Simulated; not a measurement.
System: MnAl, 2 atoms in the cell.

Theory: development build, PBE with spin–orbit coupling, plane waves, PAW datasets (earlier set, tuned by hand).

Cutoff 900 eV; k-mesh 8×8×6 Γ-centred; Fermi–Dirac smearing of 0.1 eV; starting moments Mn1 3 μB along [1, 0, 0].

```yaml
crystal:
  lattice:
    - [2.77000, 0.00000, 0.00000]
    - [0.00000, 2.77000, 0.00000]
    - [0.00000, 0.00000, 3.54000]
  atoms:
    - { symbol: Mn, position: [0.00000, 0.00000, 0.00000] }
    - { symbol: Al, position: [0.50000, 0.50000, 0.50000] }
```
Lattice in Å, positions in fractions of it.

Q: Is the cell under compression or tension, and by how much?

A: The pressure is -3.03 GPa, so at these settings the cell is stretched and would shrink.

Q: How long does `dft run input.yaml --threads 1` take on 1 core of an Intel Xeon Platinum 8488C (shared host)?

A: About 2.5 min for 18 electronic iterations.

The stress includes the program's correction for the finite plane-wave basis.

The k-mesh is modest, so these values aren't fully converged in k. One magnetic order was tried; another may lie lower.
